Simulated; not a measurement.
Method: DFT PBE, scalar-relativistic, plane waves, PAW. Cutoff 420 eV, Γ-centred meshes of about 0.25 Å⁻¹ or finer for metals and 0.3 Å⁻¹ for insulators (2π included), Gaussian smearing. No spin polarisation.

These are static total energies at zero pressure.

Two forms of HfSiW3 were relaxed alike.

A.

```yaml
crystal:
  lattice:
    - [2.21826, -11.44101, 0.00000]
    - [2.21826, 11.44101, 0.00000]
    - [0.00000, 0.00000, 3.25969]
  atoms:
    - { symbol: Hf, position: [0.79525, 0.20475, 0.00000] }
    - { symbol: Hf, position: [0.20475, 0.79525, 0.00000] }
    - { symbol: Si, position: [0.31720, 0.68280, 0.50000] }
    - { symbol: Si, position: [0.68280, 0.31720, 0.50000] }
    - { symbol: W, position: [0.00000, 0.00000, 0.00000] }
    - { symbol: W, position: [0.09908, 0.90092, 0.50000] }
    - { symbol: W, position: [0.90092, 0.09908, 0.50000] }
    - { symbol: W, position: [0.40485, 0.59515, 0.00000] }
    - { symbol: W, position: [0.50000, 0.50000, 0.50000] }
    - { symbol: W, position: [0.59515, 0.40485, 0.00000] }
```

B.

```yaml
crystal:
  lattice:
    - [-1.63638, 1.63638, 7.70202]
    - [1.63638, -1.63638, 7.70202]
    - [1.63638, 1.63638, -7.70202]
  atoms:
    - { symbol: Hf, position: [0.00312, 0.00312, 0.00000] }
    - { symbol: Si, position: [0.61311, 0.61311, 0.00000] }
    - { symbol: W, position: [0.39541, 0.39541, 0.00000] }
    - { symbol: W, position: [0.79531, 0.79531, 0.00000] }
    - { symbol: W, position: [0.19306, 0.19306, 0.00000] }
```

Task: Which form is favoured at zero pressure, and by what margin per atom?

Result: A is lower, by 105 meV/atom. A has space group Cmmm (No. 65), 16.5 Å³/atom and no gap on its mesh; B has space group I4mm (No. 107), 16.5 Å³/atom and no gap. Counting Hf or W atoms around Si (for each partner element, those within 1.25 times its shortest distance or 1.15 times the sum of covalent radii, where it is the nearest in units of that sum or under 1.3), A has Si 10 and B has Si 9. Both come from trial cells of a structure search.

Spin–orbit coupling, which can matter for Hf and W, is left out. Cells relaxed within their symmetry can be saddle points.

Time and hardware: of two of the runs behind this (PBE cell relaxation; inputs of 5 to 10 atoms), the shorter took 19 min of wall time and the longer 23 min, on one thread of Intel Xeon at 2.5 GHz (Skylake/Cascade Lake). Launch command: `dft run input.yaml --threads 1 --pin off --max-ram 2560MiB --backend cpu --events-out ev --progress --plain --runs-dir out`. The hosts were shared, so the times are rough. The program was a development build.
